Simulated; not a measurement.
**ThSi₂ (fluorite structure)**

Level of theory: DFT, PBE, scalar-relativistic, no spin polarisation; plane waves to 420 eV with PAW datasets, 10×10×10 k-mesh, Gaussian smearing of 0.05 eV. The datasets are the program's generated set soft_2.

```
Th Si
1.0
     0.00000    3.40271    3.40271
     3.40271    0.00000    3.40271
     3.40271    3.40271    0.00000
Th Si
1 2
Cartesian
  0.0000 0.0000 0.0000
  1.7014 1.7014 1.7014
  5.1041 5.1041 5.1041
```

This is a trial structure; measured cells of the compound in the Crystallography Open Database are in space group P6/mmm.

The cell is relaxed to zero pressure at this level.

Path: Γ–X–U | K–Γ–L–W–X, with Γ = (0.000, 0.000, 0.000), X = (0.500, 0.000, 0.500), U = (0.625, 0.250, 0.625), K = (0.375, 0.375, 0.750), L = (0.500, 0.500, 0.500), W = (0.500, 0.250, 0.750) in reciprocal vectors of the calculation's cell.

Problem. Is it a metal or an insulator, and if it has a gap, where are the band edges on this path?

Solution. A metal: bands cross the Fermi level.

Levels between -6 and 5 eV from the Fermi level at the path's named points:
```tsv
point	below E_F (eV)	above E_F (eV)
Γ	-4.85 -3.06 -3.06 -3.06	0.90 0.90 0.90 1.12 1.12 2.75 2.75 2.75 3.71 4.90 4.90 4.90
X	-4.10 -1.22 -1.22	0.44 0.44 1.22 1.28 1.79 2.42 2.42 2.74 3.08 3.18 3.18
U and K	-3.53 -2.00 -1.28 -0.54	0.92 1.07 1.93 2.27 2.44 2.48 2.66 2.83 3.20 3.80
L	-2.35 -2.35 -0.55 -0.51 -0.06 -0.06	1.96 2.09 2.09 2.51 2.51 2.77 3.79 3.79 4.11
W	-3.26 -2.82 -0.60 -0.60	0.50 1.15 2.20 2.35 2.43 2.43 2.82 2.83 2.83 4.13
```

These numbers lack spin–orbit coupling.

Cost: the PBE single point behind this (3 atoms in its input) took 41 s of wall time on 2 threads (processor not recorded). The program was a development build.
